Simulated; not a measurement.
## 4 guesses for Rb₄CdS₃ and where they end

These are results of an electronic-structure code, DFT PBE, scalar-relativistic, plane waves, PAW, not measurements. All cells share a 420 eV cutoff and Γ-centred k meshes spaced about 0.3 Å⁻¹ or finer (0.25 for metals, 2π included). No spin polarisation in the final relaxations.

Each guess was relaxed in cell and atoms at zero pressure, within the symmetry of its start. Temperature and zero-point effects are left out. Coordination counts S atoms around Cd and Rb (those within 1.25 times the shortest such distance or 1.15 times the sum of covalent radii; a plus sign parts nearer from farther groups; a slash parts the counts of unlike sites).

```csv
guess,made from,start group,V start (Å³/atom),end group,V end (Å³/atom),coordination at the end,gap on mesh (eV),E over the lowest end (meV/atom)
1,random cell,R3m,32.3,R3m,49.1,"Rb 3, Cd 3",1.17,62
2,random cell,I4/mmm,37.2,I4/mmm,39.8,"Rb 4/2+4, Cd 2",0.71,83
3,Sr4GaSn3 type,Pmm2,41.2,?,?,?,?,?
4,random cell,P4/mmm,37.3,P4/mmm,55.1,"Rb 2+2, Cd 2",1.18,0
```

Guess 3 as it starts:

```
Rb Cd S
1.0
     4.86787    0.00000    0.00000
     0.00000    5.27793    0.00000
     0.00000    0.00000   12.82617
Rb Cd S
4 1 3
Cartesian
  0.0000 0.0000 4.6248
  0.0000 2.6390 11.0923
  2.4339 2.6390 1.7324
  2.4339 0.0000 8.1798
  0.0000 0.0000 0.9469
  0.0000 2.6390 7.4062
  2.4339 2.6390 5.4138
  2.4339 0.0000 11.9084
```

Task: Fill in the missing row: what does this guess relax into, and where does it rank?

Result: It ends in space group Pmm2 (No. 25), with a = 4.707 Å, b = 5.046 Å, c = 12.044 Å, 35.8 Å³/atom and no gap. It lies 141 meV/atom over the lowest end, above guess 2 and so the highest of the set. Counting S atoms around Cd and Rb, this end has Rb 2+1/5/2+4/7, Cd 2 and the lowest (guess 4) has Rb 2+2, Cd 2.

```
Rb Cd S
1.0
     4.70708    0.00000    0.00000
     0.00000    5.04563    0.00000
     0.00000    0.00000   12.04435
Rb Cd S
4 1 3
Direct
  0.00000 0.00000 0.38158
  0.00000 0.50000 0.83751
  0.50000 0.50000 0.13922
  0.50000 0.00000 0.64094
  0.00000 0.00000 0.06094
  0.00000 0.50000 0.54345
  0.50000 0.50000 0.47780
  0.50000 0.00000 0.91857
```

Formation energies are uncorrected and refer to the elements' standard structures at the same level.

Task: Is the lowest end bound against the elements?

Result: Yes: its formation energy is −0.808 eV/atom. A negative formation energy is needed for stability but isn't enough: competing phases decide.

No dispersion correction is applied, so the spacing and binding between layers, chains or molecules are poorly described (P4/mmm), and this can change margins and order among such cells. Kohn–Sham gaps at this level usually fall short of measured ones. The zero gap of Pmm2 may come from the functional, which often closes small gaps, or the cell may be a true semimetal. The reference form of S is held partly by dispersion forces, which this level lacks. With atoms moved at random, P4/mmm (by 114 meV/atom) fell into a lower structure. Without a clear test, and held by symmetry: R3m, I4/mmm and Pmm2. A lower structure may well exist outside this small set. Some types were kept out of the candidates beforehand, so the set may lack a known form.

Run times: 8 of the runs behind this (PBE cell relaxation; inputs of 8 atoms) took 68 s to 16 min of wall time each (median 1.8 min), on one thread of Intel Xeon at 2.5 GHz (Skylake/Cascade Lake). Launch command: `dft run input.yaml --threads 1 --pin off --max-ram 2560MiB --backend cpu --events-out ev --progress --plain --runs-dir out`. The hosts were shared with other jobs. The program was a development build.
